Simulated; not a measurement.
## ¹⁷O nuclear quadrupole resonance in TiSO₅

Cell: a diffraction structure from the COD, ions relaxed with PBE at fixed cell.

Space group Pnma (No. 62); a = 10.9530, b = 5.1520, c = 6.4260 Å.

| site | Wyckoff | site symmetry | x | y | z |
| --- | --- | --- | --- | --- | --- |
| Ti | 4c | .m. | 0.5547 | 0.2500 | 0.6620 |
| S | 4c | .m. | 0.8416 | 0.2500 | 0.4821 |
| O9 | 8d | 1 | 0.8797 | 0.4873 | 0.3728 |
| O17 | 4c | .m. | 0.7073 | 0.2500 | 0.4970 |
| O21 | 4c | .m. | 0.8920 | 0.2500 | 0.6957 |
| O25 | 4a | -1 | 0.0000 | 0.0000 | 0.0000 |

One atom of each set is listed.

Method: Kohn–Sham DFT, r2SCAN, plane waves and PAW, scalar-relativistic, 500 eV cutoff, Γ-centred 2×5×4 k-points, Fermi–Dirac smearing 0.02 eV.

¹⁷O: I = 5/2, Q = -25.58 mb (year-2017 value). Static lattice, zero field.

(1) At which frequencies do the ¹⁷O NQR lines lie?

Results:

(1) For I = 5/2 and η = 0 the lines are 3|C_Q|/20 and twice that; η pulls their ratio below 2. At large η the states mix, and weaker lines appear at sums of the main ones; lines under 5 % of the strongest are left out.

| site | atoms | V_zz (10²¹ V/m²) | C_Q (MHz) | η | line frequencies (MHz) |
| --- | --- | --- | --- | --- | --- |
| O9 | 8 | 14.44 | -8.93 | 0.08 | 1.35, 2.68 |
| O17 | 4 | 14.38 | -8.89 | 0.12 | 1.36, 2.66 |
| O21 | 4 | 14.07 | -8.70 | 0.21 | 1.37, 2.59 |
| O25 | 4 | -1.93 | 1.19 | 0.86 | 0.287, 0.323, 0.611 |

At O9, O17 and O21 V_zz points along the shorter of its two bonds, to S (within 5°) in each case.

The largest force is 0.6 eV/Å, so the atoms aren't at the calculated equilibrium and relaxing them would move these values.

The run took 89 s of wall time (90 s of CPU time) and 1.7 GiB at its peak, on 1 thread of Intel Xeon 6975P-C (Granite Rapids) (x86_64; 16 cores open to the job, memory cap 3.0 GiB, no GPU), a shared host with a load of 0.6 a core.
